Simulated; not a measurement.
Input

```yaml
crystal:
  lattice:
    - [2.3069709391, 0.0, 0.0]
    - [0.0, 2.3069709391, 0.0]
    - [0.0, 0.0, 2.3069709391]
  atoms:
    - { symbol: Cr, position: [0.0, 0.0, 0.0] }
hamiltonian:
  xc: pbesol
  pseudopotentials:
    kind: paw
    paw:
      Cr: "pseudopotentials/Cr.paw"
basis:
  ecutwfc: 420
  fft_grid_basis: typed
kpoints:
  mp_grid: { grid: [22, 22, 22], shift: [0, 0, 0] }
magnetization:
  spin_polarized: false
scf:
  occupations: { method: fermi_dirac, width: 0.1 }
```

Output

```
Warning: the record states the generating functional pbe (its physics header spells it `PBE`), which answers neither for hamiltonian.xc's functional nor for the pbesol family's — results may be inconsistent (PPs are generated against a specific XC)
Engine: dft, x86_64-unknown-linux-gnu
Pseudopotentials: kind: paw
Pseudopotential: Cr, paw, valence charge 14, recommended cutoff 420 eV (normal) 
Functional definition: PBEsol
  exchange = pbesol_x
  correlation = pbesol_c
Crystal: 1 atoms, lattice volume = 12.278 Å³
Basis set: ecut = 420 eV, 251 PW (Γ)
Bands: 11, of which v1, the nominal top of the filled ones, is band 7 counted from 1 (6 counted from 0)
Symmetry: 48 space group operations
Space group: Pm-3m (ITA 221), of the structure as read, at distance tolerance 2.3e-5 Å
k-points: 364 of 10648
Non-local potential: Cr, projectors of the file, l = 0: 3, l = 1: 2, l = 2: 3, l = 3: 1
PAW form: soft (Blöchl's): semilocal exchange-correlation on the pseudo side does not see the compensation charge
PAW frozen core: Cr, regenerated for the run's functional, and the local potential with it (the file was generated under x = pbe(κ = 0.804, μ = 0.2195149727645171), c = pbe(β = 0.06672455060314922))
PAW one-centre angular grid: Cr, 590 points (default); XC on 64 Gauss nodes
Initial density: superposition of atomic densities (neutral atoms: chi_scale 0, normalization atom), corrected by the library's trained network
Initial wavefunctions: pseudopotential atomic-orbital guess
Functional: x = pbesol(κ = 0.804, μ = 0.12345679012345678), c = pbesol(β = 0.046)
SCF iter   1: F=—  HF=-3348.150482 eV  |F-HF|=—  |Δ(HF+E_count)|=         —  Δρ=1.60e-2  dr2=2.31e-2  ethr=1.77e-3  ⟨swp⟩=3.9  Hψ=19492  notcnv=0
SCF iter   2: F=—  HF=-3348.144315 eV  |F-HF|=—  |Δ(HF+E_count)|=   6.17e-3  Δρ=2.47e-3  dr2=4.17e-4  ethr=1.65e-4  ⟨swp⟩=2.9  Hψ=9653  notcnv=0
SCF iter   3: F=—  HF=-3348.144171 eV  |F-HF|=—  |Δ(HF+E_count)|=   1.44e-4  Δρ=1.06e-3  dr2=3.88e-5  ethr=2.98e-6  ⟨swp⟩=2.2  Hψ=5104  notcnv=0
SCF iter   4: F=—  HF=-3348.144193 eV  |F-HF|=—  |Δ(HF+E_count)|=   2.18e-5  Δρ=4.69e-4  dr2=7.29e-6  ethr=2.77e-7  ⟨swp⟩=2.5  Hψ=6288  notcnv=0
SCF iter   5: F=—  HF=-3348.144196 eV  |F-HF|=—  |Δ(HF+E_count)|=   3.36e-6  Δρ=8.49e-5  dr2=2.27e-7  ethr=5.21e-8  ⟨swp⟩=2.0  Hψ=6246  notcnv=0
SCF iter   6: F=-3348.144196 eV  HF=-3348.144196 eV  |F-HF|=1.18e-11  |Δ(HF+E_count)|=   1.24e-7  Δρ=7.69e-6  dr2=1.87e-9  ethr=7.14e-10  ⟨swp⟩=2.6  Hψ=8390  notcnv=0
SCF 1 converged in 6 iterations: F = -3348.144196 eV  dr2 = 1.87e-9
SCF converged after 6 iterations
Free energy (F): -3348.144196 eV
Harris-Foulkes:  -3348.144196 eV  (|F-HF|=1.18e-11)
Internal energy: -3348.101057 eV  (E = F + TS)
E sigma→0 (E₀):  -3348.122627 eV
Entropy (-TS):   -0.043139 eV (-43.139 meV/atom)
Fermi energy:    18.019824 eV
--- Per-component energies (eV) ---
  E_band       = -160.806630
  E_kinetic    = 345.739965
  E_local      = -1297.992574  (includes V_loc(G=0)·N_el)
  E_nonlocal   = 83.394073
  E_hartree    = 564.570188
  E_xc         = -138.728864
  E_vxc        = -177.761184  (∫ρ·V_xc dr)
  E_paw        = -1169.680199  (= ΣΔE_a)
  E_vpaw       = -243.327233  (= ΣTr[D̂ρ^β])
  E_aug_tail   = 0.000318  (compensation charges beyond the density's cutoff)
  E_ewald      = -1735.563963
  E_core_change = 0.160000  (= ΣΔE_core)
  E_smearing   = -0.043139  (= −TS)
  E_closure    = 0.000000  (closes the sum)
  Σ components = -3348.144196   (vs F -3348.144196, Δ=0.00e0)
```

Command:

```sh
dft run input.yaml --threads 2 --pin off --max-ram 5120MiB --backend cpu --events-out ev --progress --plain --runs-dir out
```

On 2 threads of Intel(R) Xeon(R) Platinum 8559C (Emerald Rapids) (shared host) this took about 1.1 s of wall time and 1.9 s of CPU time.
